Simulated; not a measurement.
Working through a ranking of structure types by relaxed energy of La3Ga on several prototypes

Computed with an electronic-structure code, Python API.

Notebook, run cell by cell (the value of a cell's last expression is shown):

**Cell 1**
```python
import csv

import dft as az
import numpy as np
import spglib
```

**Cell 2**
```python
def reo3(a_site, b_site, a):
    return (
        az.Lattice.cubic(a)
        .space_group(221)
        .atom(a_site, (0, 0, 0))
        .atom(b_site, (0.5, 0, 0))
    )
```

**Cell 3**
```python
def fe3al(A, B, a):
    return (
        az.Lattice.fcc(a)
        .space_group(225)
        .atom(A, (0, 0, 0))
        .atom(B, (0.5, 0.5, 0.5))
        .atom(B, (0.25, 0.25, 0.25))
        .primitive()
    )
```

**Cell 4**
```python
def cu3au(A, B, a):
    return (
        az.Lattice.cubic(a)
        .space_group(221)
        .atom(A, (0, 0, 0))
        .atom(B, (0, 0.5, 0.5))
    )
```

**Cell 5**
```python
def ground_state(name, crystal):
    calc = (
        crystal.calculation()
        .functional("pbesol")
        .basis(420)  # plane waves up to this kinetic energy
        .kpoints(spacing=0.27)  # the mesh must be finer for metals
        .occupations("fermi_dirac", width=0.1)  # smearing steadies the SCF of a metal
        .stress()  # positive in compression
        .band_table()
    )
    calc = calc.relax(force_tolerance=0.01, max_steps=60, cell=True)
    return calc.run(threads=1)


def pressure_gpa(outcome):
    return float(np.trace(outcome.report["stress_gpa"]) / 3)
```

**Cell 6**
```python
def space_group(outcome):
    sites = outcome.report["lattice"]["sites"]
    kinds = sorted({site["symbol"] for site in sites})
    cell = (outcome.lattice.cell_ang, [site["position_frac"] for site in sites], [kinds.index(site["symbol"]) for site in sites])
    return spglib.get_spacegroup(cell, symprec=0.01)


def volume_per_atom(outcome):
    return abs(np.linalg.det(outcome.lattice.cell_ang)) / len(outcome.lattice.sites)

# starting lattice constants are rough guesses; the relaxation finds the rest
phases = {}
phases["ReO3"] = reo3("Ga", "La", 5.38)
phases["Fe3Al"] = fe3al("Ga", "La", 7.83)
phases["Cu3Au"] = cu3au("Ga", "La", 4.93)
```

**Cell 7**
```python
done = {name: ground_state(name, crystal) for name, crystal in phases.items()}
```

**Cell 8**
```python
energy = {name: o.report["energy_sigma0_ev"] / len(o.lattice.sites) for name, o in done.items()}
lowest = min(energy.values())
rows = [(name, len(o.lattice.sites), 1000 * (energy[name] - lowest), pressure_gpa(o), space_group(o), volume_per_atom(o)) for name, o in done.items()]
rows.sort(key=lambda row: row[2])
with open("prototypes.csv", "w", newline="") as handle:
    writer = csv.writer(handle)
    writer.writerow(["phase", "atoms", "dE (meV/atom)", "P (GPa)", "space group", "V (A^3/atom)"])
    writer.writerows([round(v, 4) if isinstance(v, float) else v for v in row] for row in rows)
print(open("prototypes.csv").read())
print("lowest in energy:", rows[0][0])
```
Output:
```text
phase,atoms,dE (meV/atom),P (GPa),space group,V (A^3/atom)
Cu3Au,4,0.0,-0.0158,Pm-3m (221),28.3292
Fe3Al,4,160.5221,0.0002,Fm-3m (225),27.7207
ReO3,4,798.791,0.0085,Pm-3m (221),48.7941

lowest in energy: Cu3Au
```

For the metals among these phases the mesh is modest: differences between phases can be off by up to 40 meV an atom. Pressure is positive in compression. The cells are built on prototypes, so most aren't the phase found in nature. Rows bear the name of their start, and a relaxation keeps or raises the symmetry. Differences under about 40 meV an atom lie within the error of mesh and functional. Hardware and time: 64 s on 1 thread of Arm Neoverse V1 (shared host), peak memory 0.51 GiB.

(Lines on the test bed's own set-up are left out of the output.)
